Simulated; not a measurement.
Theory: DFT PBE, scalar-relativistic, plane waves, PAW. Settings: cutoff 420 eV, Γ-centred meshes spaced at most about 0.3 Å⁻¹, and about 0.25 Å⁻¹ or finer for metals (2π included), Gaussian smearing. No spin polarisation.

All energies are static (0 K, no zero-point motion).

Two forms of Cd₃F were relaxed alike.

1.

Space group P4/mmm (No. 123). a = 3.184 Å, b = 3.184 Å, c = 7.699 Å, α = 90.00°, β = 90.00°, γ = 90.00°
```json
{"atom": "Cd", "site": "2h", "symmetry": "4mm", "x": "0.5000", "y": "0.5000", "z": "0.7843"}
{"atom": "Cd", "site": "1b", "symmetry": "4/mmm", "x": "0.0000", "y": "0.0000", "z": "0.5000"}
{"atom": "F", "site": "1a", "symmetry": "4/mmm", "x": "0.0000", "y": "0.0000", "z": "0.0000"}
```

2.

Space group Fm-3m (No. 225). a = 6.920 Å, b = 6.920 Å, c = 6.920 Å, α = 90.00°, β = 90.00°, γ = 90.00°
```json
{"atom": "Cd", "site": "4b", "symmetry": "m-3m", "x": "0.5000", "y": "0.0000", "z": "0.0000"}
{"atom": "Cd", "site": "8c", "symmetry": "-43m", "x": "0.2500", "y": "0.7500", "z": "0.7500"}
{"atom": "F", "site": "4a", "symmetry": "m-3m", "x": "0.0000", "y": "0.0000", "z": "0.0000"}
```

**Question.** Which arrangement of the elements on these sites is preferred, and by what margin?

**Answer.** Cell 1 is lower, by 93 meV/atom. The two share one framework of sites and differ in which element sits where. Cell 1 has space group P4/mmm (No. 123), 19.5 Å³/atom and no gap on its mesh; cell 2 has the BiF3 (D0_3) type, space group Fm-3m (No. 225), 20.7 Å³/atom and no gap. Counting Cd atoms around F (those within 1.25 times the shortest such distance or 1.15 times the sum of covalent radii, 1.27 where that leaves under three; a plus sign parts nearer from farther groups; the shortest distance is added where it exceeds 1.18 times the sum of covalent radii), cell 1 has F 8 from 2.8 Å and cell 2 has F 8+6 from 3.0 Å. The denser one is the lower, and pressure would at first widen the difference. In cell 1, around Cd on a site of symmetry 4mm lie 4 F at 2.80 Å and 9 Cd at 3.14–3.32 Å; Cd on a site of symmetry 4/mmm is surrounded by 12 Cd at 3.14–3.18 Å; F is surrounded by 8 Cd at 2.80 Å and 4 F at 3.18 Å. In cell 2, Cd on a site of symmetry m-3m has 8 Cd at 3.00 Å and 6 F at 3.46 Å; Cd on a site of symmetry -43m is surrounded by 4 Cd at 3.00 Å, 4 F at 3.00 Å and 6 Cd at 3.46 Å; F has 8 Cd at 3.00 Å and 6 Cd at 3.46 Å (long against the sum of covalent radii). Both come from invented guesses. The lowest form computed isn't among them: it has space group R-3c (No. 167), 20.9 Å³/atom and lies 26 meV/atom below the best shown.

In P4/mmm, Fm-3m an odd number of electrons in the primitive cell allows no gap without spin; a larger cell or a magnetic state could open one. Cells relaxed within their symmetry can be saddle points.
